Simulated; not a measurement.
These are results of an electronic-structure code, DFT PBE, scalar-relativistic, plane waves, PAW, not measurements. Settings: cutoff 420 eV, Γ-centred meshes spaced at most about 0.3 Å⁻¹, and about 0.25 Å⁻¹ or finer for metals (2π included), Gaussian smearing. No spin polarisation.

All energies are static (0 K, no zero-point motion).

Task: Order these relaxed structures of Cd4O3 by energy, lowest first, with the energy over the lowest of them.
A.

Space group P4/mmm (No. 123). a = 3.301 Å, b = 3.301 Å, c = 10.179 Å, α = 90.00°, β = 90.00°, γ = 90.00°
| atom | site | symmetry | x | y | z |
| --- | --- | --- | --- | --- | --- |
| Cd | 2h | 4mm | 0.5000 | 0.5000 | 0.7602 |
| Cd | 1a | 4/mmm | 0.0000 | 0.0000 | 0.0000 |
| Cd | 1b | 4/mmm | 0.0000 | 0.0000 | 0.5000 |
| O | 2g | 4mm | 0.0000 | 0.0000 | 0.7609 |
| O | 1c | 4/mmm | 0.5000 | 0.5000 | 0.0000 |

B.

Space group Pm-3m (No. 221). a = 4.778 Å, b = 4.778 Å, c = 4.778 Å, α = 90.00°, β = 90.00°, γ = 90.00°
```
atom  site  symmetry       x       y       z
  Cd    3c    4/mm.m  0.0000  0.5000  0.5000
  Cd    1a      m-3m  0.0000  0.0000  0.0000
   O    3d    4/mm.m  0.5000  0.0000  0.0000
```

C.

Space group P-3m1 (No. 164). a = 3.291 Å, b = 3.291 Å, c = 11.173 Å, α = 90.00°, β = 90.00°, γ = 120.00°
```tsv
atom	site	symmetry	x	y	z
Cd	2d	3m.	0.3333	0.6667	0.3715
Cd	2d	3m.	0.6667	0.3333	0.8943
O	2c	3m.	0.0000	0.0000	0.2351
O	1b	-3m.	0.0000	0.0000	0.5000
```

Result: A (0 meV/atom), C (12 meV/atom), B (63 meV/atom). Counting O atoms around Cd (those within 1.25 times the shortest such distance or 1.15 times the sum of covalent radii, 1.27 where that leaves under three; the shortest distance is added where it exceeds 1.18 times the sum of covalent radii; a slash parts the counts of unlike sites): A has Cd 2 from 2.7 Å/5/6; C has Cd 3/6; B has Cd 4/6. All come from invented guesses. The lowest form computed isn't among them: it has space group R-3m (No. 166), 15.0 Å³/atom and lies 56 meV/atom below the best shown.

The k mesh leaves some 4 meV/atom of noise in the energy of each metallic cell. Cells relaxed within their symmetry can be saddle points. Some types were kept out of the candidates beforehand, so the set may lack a known form.
